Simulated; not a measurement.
An input (plane waves, PAW) for zincblende-structured BiTe that has something wrong with it:

```yaml
crystal:
  lattice:
    - [0.0, 3.6227637705, 3.6227637705]
    - [3.6227637705, 0.0, 3.6227637705]
    - [3.6227637705, 3.6227637705, 0.0]
  atoms:
    - { symbol: Bi, position: [0.0, 0.0, 0.0] }
    - { symbol: Te, position: [0.25, 0.25, 0.25] }
basis:
  ecutwfc: "120 eV"
  ecutrho_ratio: 4
kpoints:
  mp_grid: { grid: [8, 8, 8] }
hamiltonian:
  xc: pbe
scf:
  occupations: { method: gaussian, width: 0.05 }
  max_iter: 75
output:
  forces: true
  stress: true
```

Launched as:
```sh
dft run input.yaml --threads 2 --pin off --max-ram 2662MiB --backend cpu --events-out ev --progress --plain --runs-dir out
```

What is wrong with it?

A cutoff far too low. Against the sound input: basis.ecutwfc: 420 → "120 eV" (the cap on iterations is only a precaution).

What the program printed:

```
Warning: basis.ecutwfc = 120 eV is below the records' recommended 420 eV, and the density's cutoff is lower with it unless basis.ecutrho_ratio is high enough to keep the records' density cutoff: compare with a run at a higher cutoff
Warning: basis.ecutrho_ratio = 4 (ecutrho = 480 eV) is below the records' recommended 1680 eV
```

SCF trace (energy estimate counted from the last row):
| iteration | ΔE (eV) | density residual (eV) |
| --- | --- | --- |
| 1 | -78.055 | 1.31e2 |
| 2 | -19.049 | 3.82e1 |
| 3 | -0.239 | 9.38e-1 |
| 4 | -0.007 | 3.83e-2 |
| 5 | -1.9e-03 | 5.56e-4 |
| 6 | -2.0e-03 | 1.41e-4 |
| 7 | -1.9e-03 | 1.50e-6 |
| 8 | 0.000 | 4.41e-6 |
| 9 | 0.000 | 2.37e-6 |
| 10 | 0.000 | 1.86e-6 |
| 11 | 0.000 | 3.57e-7 |
| 12 | 0.000 | 1.59e-8 |

```
SCF 1 converged in 12 iterations: F = -19020.112309 eV  dr2 = 1.59e-8
SCF converged after 12 iterations
Free energy (F): -19020.112309 eV
E sigma→0 (E₀):  -19020.111066 eV
Entropy (-TS):   -0.002486 eV (-1.243 meV/atom)
Fermi energy:    4.933143 eV
--- Forces (eV/Å), atoms counted from 1 ---
  atom   1  Bi     0.00000000     0.00000000     0.00000000
  atom   2  Te     0.00000000     0.00000000     0.00000000
--- Stress (GPa, compression-positive) ---
      -16.737849       0.000000       0.000000
        0.000000     -16.737849       0.000000
        0.000000       0.000000     -16.737849
  P = ⅓ Tr σ = -16.7378 GPa (-167.378 kbar)
```

The run converged all the same; its pressure of -17 GPa shows the fault against the sound run's. Its energy lies 178020 meV/atom from the sound one. Run time: 1.1 s on 2 threads of Arm Neoverse V1 (shared host), peak memory 0.27 GiB. The run before the change (PBE, 420 eV, 8×8×8 mesh) gave:

| run | P (GPa) | gap on the mesh (eV) | cell moment (μB) | largest force component (eV/Å) |
| --- | --- | --- | --- | --- |
| sound | 0.0 | metal | – | 0.000 |
| spoiled | -16.7 | metal | – | 0.000 |

This is a trial structure; measured cells of the compound in the Crystallography Open Database are in space groups P-3m1, Fm-3m (rock salt).

Of that run: The cell is a metal with an odd number of electrons, and spin polarisation wasn't tried. A displaced or strained copy of the relaxed cell lay 1.2 meV/atom lower, so the structure isn't a true minimum at this level, unless the mesh, which matters in a metal, makes it so.
